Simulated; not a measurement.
Structure optimisation: rubidium, fcc

Computed with an electronic-structure code, DFT, revPBE, plane waves (420 eV) with PAW, scalar-relativistic. (PAW data from PBE, frozen cores regenerated.)

k-point mesh 8×8×8, Fermi-Dirac smearing 0.1 eV, no spin polarisation. Cell and atoms relax.

Starting structure:

```yaml
crystal:
  lattice:
    - [0.0, 3.5183295318, 3.5183295318]
    - [3.5183295318, 0.0, 3.5183295318]
    - [3.5183295318, 3.5183295318, 0.0]
  atoms:
    - { symbol: Rb, position: [0.0, 0.0, 0.0] }
hamiltonian:
  xc: revpbe
  pseudopotentials:
    kind: paw
    paw:
      Rb: "pseudopotentials/Rb.paw"
basis:
  ecutwfc: 420
  fft_grid_basis: typed
kpoints:
  mp_grid: { grid: [8, 8, 8], shift: [0, 0, 0] }
magnetization:
  spin_polarized: false
scf:
  occupations: { method: fermi_dirac, width: 0.1 }
relax:
  max_steps: 60
  f_tol: 0.01
  cell: {}
```

Q: The pressure at the start is 0.4 GPa. By how much does the volume change?

A: From 87.10 to 99.71 Å³ per atom, 14.5 %. The final cell has a = 7.361 Å.

Q: How much energy does the relaxation gain?

A: 15.0 meV per atom.

Path of the relaxation (the plane waves are chosen anew near the end, which can shift the energy a little):

```tsv
step	E − E(final) (meV/atom)	V (Å³/atom)	P (GPa)	max force (eV/Å)
0	15.01	87.104	0.42	0.000
1	12.14	88.282	0.37	0.000
2	0.30	98.050	0.05	0.000
3	0.02	99.711	0.01	0.000
4	0.00	99.711	0.01	0.000
```

Run time: the revPBE relaxation behind this took 2.9 s (wall time) on 2 threads (processor not recorded). The program was a development build.
